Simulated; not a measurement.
**Two states of FeCuSO**

```
CELL_PARAMETERS angstrom
3.87799 0.00179 0.00094
0.00179 3.88292 -0.00485
0.00213 -0.01098 8.77730
ATOMIC_POSITIONS crystal
Cu 0.75593 0.25227 0.49563
Cu 0.25939 0.73233 0.50353
S 0.25772 0.25044 0.34268
S 0.74906 0.75053 0.65282
Fe 0.26073 0.74427 0.00169
Fe 0.74198 0.23643 0.99681
O 0.25588 0.24166 0.92393
O 0.74942 0.74366 0.07773
```

Single point with PBE, with U = 4.77 eV and J = 0.51 eV on Cu d, U = 7.19 eV and J = 0.81 eV on Fe d (atomic projectors). Cutoff 420 eV, PAW datasets, 5×5×2 (shifted by 0.5, 0.5, 0 steps) k mesh, fermi-dirac filling (width 0.1 eV).

State A: Fe5 down, Fe6 up (collinear spin). State B: Fe5 up, Fe6 up (collinear spin).

Compare the two self-consistent states.

State A is lower by 27.1 meV an atom at zero smearing.

```
state  free energy (meV/atom)  largest moment in a small sphere (μB)  net moment (μB/cell)  gap on mesh (eV)  pressure (GPa)  largest force (eV/Å)
    A                     0.0                                   3.33                  0.00             metal             0.3                  0.82
    B                    27.4                                   3.37                  8.16             metal             1.4                  0.99
```

Origin: a strained cell with displaced atoms, so it need not be a known compound. Caveats: another magnetic order, which this cell may not hold, can open a gap; the k mesh is coarse if the cell is a metal.

Of two timed runs behind this (inputs of 8 atoms), the shorter took 3.1 min of wall time and the longer 3.7 min, on one thread (processor not recorded). The program was a development build.
